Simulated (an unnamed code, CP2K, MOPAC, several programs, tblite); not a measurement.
Energy against volume for InAs (4H polytype), at fixed shape and fractional coordinates, computed by several methods (PBE and r2SCAN, where shown, with plane waves in the unnamed code); the cell shown is that of r2SCAN. With free coordinates or axes held, a curve is too stiff, and on another method's shape its minimum isn't the method's own volume. Space group P6_3mc (No. 186), hexagonal; conventional cell a = 4.315 Å, c = 14.132 Å, 28.49 Å³ an atom. In has 4 As at 2.64 Å; In has 4 As at 2.64–2.65 Å; As has 4 In at 2.64 Å; As has 4 In at 2.64–2.65 Å. Simulation only: spin-unpolarised, and no claim that this is the phase found in nature. Energies count from each curve's lowest point; fits are third-order Birch-Murnaghan.

Space group P6_3mc (No. 186). a = 4.315 Å, b = 4.315 Å, c = 14.132 Å, α = 90.00°, β = 90.00°, γ = 120.00°

| atom | site | symmetry | x | y | z |
| --- | --- | --- | --- | --- | --- |
| In | 2a | 3m. | 0.0000 | 0.0000 | 0.0001 |
| In | 2b | 3m. | 0.3333 | 0.6667 | 0.2500 |
| As | 2a | 3m. | 0.0000 | 0.0000 | 0.1872 |
| As | 2b | 3m. | 0.3333 | 0.6667 | 0.4377 |

Question: PBE/SZV (CP2K), on the shape of the cell shown, gives

| V (Å³/atom) | E (meV/atom) |
| --- | --- |
| 25.071 | 243.55 |
| 26.780 | 106.38 |
| 28.490 | 30.98 |
| 30.199 | 0.00 |
| 31.909 | 1.75 |

What equilibrium volume and bulk modulus follow?

Answer: V₀ = 30.93 Å³ an atom and B₀ = 48 GPa.

Question: r2SCAN, on the shape of its own relaxed cell, gives

| V (Å³/atom) | E (meV/atom) |
| --- | --- |
| 26.780 | 20.59 |
| 27.635 | 4.82 |
| 28.490 | 0.00 |
| 29.345 | 4.17 |
| 30.199 | 15.89 |

What equilibrium volume and bulk modulus follow?

Answer: V₀ = 28.49 Å³ an atom and B₀ = 56 GPa.

Question: PBE/DZVP (CP2K), on the shape of the cell shown, gives
```csv
V (Å³/atom),E (meV/atom)
25.071,168.79
26.780,63.35
28.490,12.04
30.199,0.00
31.909,16.12
```
What equilibrium volume and bulk modulus follow?

Answer: V₀ = 29.99 Å³ an atom and B₀ = 48 GPa.

Question: PM7 (MOPAC), on the shape of the cell shown, as a cluster of 72 atoms at the zone centre, gives
```csv
V (Å³/atom),E (meV/atom)
25.071,80.95
26.780,5.47
28.490,0.00
30.199,44.66
31.909,126.65
```
What equilibrium volume and bulk modulus follow?

Answer: V₀ = 27.78 Å³ an atom and B₀ = 87 GPa.

GFN2-xTB (tblite), on the shape of the cell shown, as a cluster of 72 atoms at the zone centre:
```tsv
V (Å³/atom)	E (meV/atom)
25.071	246.45
26.780	134.47
28.490	52.62
30.199	11.88
31.909	0.00
```
The lowest point is an end point, so the minimum isn't bracketed.

Wall-clock times, where recorded: r2SCAN single point in the unnamed code (5 runs, 8 atoms), 18 to 20 s each on 2 threads. They ran on Arm Neoverse V1. Each time covers all that its run computed. The hosts were shared, and the unnamed code was a development build.
